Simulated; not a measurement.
# FeS: equation of state

One table from this session's results is given with a row withheld; the runs are named, their logs left out.

Program: an electronic-structure code. Level of theory: DFT PBE, scalar-relativistic. These are calculated values, not measurements.

1 further run of the same task is left out (it didn't finish).

## The structure to begin with

It takes space group F-43m (No. 216, cubic). Conventional cell: a = 4.944 Å, b = 4.944 Å, c = 4.944 Å, α = 90.00°, β = 90.00°, γ = 90.00°. Around Fe (site symmetry -43m) lie 4 S at 2.14 Å. S (site symmetry -43m) has 4 Fe at 2.14 Å as nearest neighbours.

Structure file:

```cif
data_structure
_symmetry_space_group_name_H-M 'P 1'
_symmetry_Int_Tables_number 1
_cell_length_a 3.4956
_cell_length_b 3.4956
_cell_length_c 3.4956
_cell_angle_alpha 60.000
_cell_angle_beta 60.000
_cell_angle_gamma 60.000
_cell_volume 30.20
loop_
_atom_site_label
_atom_site_type_symbol
_atom_site_fract_x
_atom_site_fract_y
_atom_site_fract_z
_atom_site_occupancy
Fe1 Fe 0.00000 0.00000 0.00000 1
S1 S 0.25000 0.25000 0.25000 1
```

The cell was relaxed by PAW from a hypothetical start (zincblende type); it needn't be the stable phase of this composition.

Atoms are numbered in the order of the input: Fe1, S2.

Set-up of the first run:

input.yaml

```yaml
crystal:
  lattice:
    - [0.0, 2.4217592078, 2.4217592078]
    - [2.4217592078, 0.0, 2.4217592078]
    - [2.4217592078, 2.4217592078, 0.0]
  atoms:
    - { symbol: Fe, position: [0.0, 0.0, 0.0], spin: 3.0 }
    - { symbol: S, position: [0.25, 0.25, 0.25] }
magnetization:
  spin_polarized: true
kpoints:
  mp_grid: { grid: [14, 14, 14] }
scf:
  occupations: { method: fermi_dirac, width: 0.08 }
hamiltonian:
  xc: pbe
  pseudopotentials: { kind: all_electron, lapw: { basis_error: 0.001 } }
output:
  forces: true
  stress: true
  eigenvalues: true
```

Command:

```sh
$ dft run input.yaml --threads 1 --pin off --max-ram 3072MiB --backend cpu --events-out ev --progress --plain --runs-dir out
```

Among the steps run: Volume × 0.9405, LAPW; Volume × 0.9405, PAW; Volume × 0.9405, crystal datasets; Volume × 0.97, LAPW; Volume × 0.97, PAW; Volume × 1.03, LAPW; Volume × 1.03, PAW; Volume × 1.06, LAPW; Volume × 1.06, PAW; Volume × 1.06, crystal datasets.

One of the session's tables, all rows but one given; the rest of the session is left out.

It belongs to the step «The equation of state». 

| method | volume (Å³/atom) | moment Fe1 (μB) |
| --- | --- | --- |
| LAPW | 14.203 | 0.00 |
| LAPW | 14.649 | ? |
| LAPW | 15.102 | 0.39 |
| LAPW | 15.555 | 0.51 |
| LAPW | 16.008 | 0.59 |
| PAW | 14.203 | 0.00 |
| PAW | 14.649 | 0.15 |
| PAW | 15.102 | 0.34 |
| PAW | 15.555 | 0.46 |
| PAW | 16.008 | 0.54 |
| crystal datasets | 14.203 | 0.00 |
| crystal datasets | 15.102 | 0.37 |
| crystal datasets | 16.008 | 0.56 |

**Question.** Estimate the row for LAPW, 14.649.

**Answer.** moment Fe1 (μB): 0.21. In the column «moment Fe1 (μB)» it lies between PAW, 14.649 (0.15) and PAW, 15.102 (0.34).

Limits of these values: Warnings in the runs' records: seeded moment not kept, crystal datasets made, printed levels off.

Cost: 13 timed runs behind this (inputs of 2 atoms) took 14 to 98 s of wall time each (median 49 s), on one thread of Intel Xeon Platinum 8488C (Sapphire Rapids). The hosts were shared, so the times are rough. The program was a development build.
